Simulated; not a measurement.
An input (plane waves, PAW) for CdI2-type ZrSe₂ that has something wrong with it:

```yaml
crystal:
  lattice:
    - [3.798872433473, -2.886758014883e-11, 0.0]
    - [-1.899436216711, 3.289920033138, 0.0]
    - [0.0, 0.0, 6.8214496664]
  atoms:
    - { symbol: Zr, position: [0.0, 0.0, 0.0] }
    - { symbol: Se, position: [0.3333333333333, 0.6666666666667, 0.2320287056] }
    - { symbol: Se, position: [0.6666666666667, 0.3333333333333, 0.7679712944] }
basis:
  ecutwfc: 420
  ecutrho_ratio: 4
kpoints:
  mp_grid: { grid: [0, 10, 6] }
hamiltonian:
  xc: pbe
scf:
  occupations: { method: gaussian, width: 0.05 }
  max_iter: 75
output:
  forces: true
  stress: true
```

Launched as:
```sh
dft run input.yaml --threads 2 --pin off --max-ram 2662MiB --backend cpu --events-out ev --progress --plain --runs-dir out
```

**Question.** What is wrong with it?

**Answer.** A k-mesh with a zero. Against the sound input: kpoints.mp_grid.grid: [10, 10, 6] → [0, 10, 6] (the cap on iterations is only a precaution).

What the program printed:

```
Error: invalid value for `kpoints.mp_grid.grid`: each dimension must be in 1..=255
```

The input was refused before any iteration. It ran for 0.06 s on 2 threads of Arm Neoverse V1 (shared host), peak memory 0.081 GiB. The run before the change (PBE, 420 eV, 10×10×6 mesh) gave:

| run | P (GPa) | gap on the mesh (eV) | cell moment (μB) | largest force component (eV/Å) |
| --- | --- | --- | --- | --- |
| sound | 0.0 | 0.41 | – | 0.000 |

The compound is reported in the structure type of the start.

Of that run: The structure is built of weakly bound layers, and this functional has no dispersion term, so their spacing and all that hangs on it (volume, the soft elastic constants, low modes, dielectric constants) are poorly given.
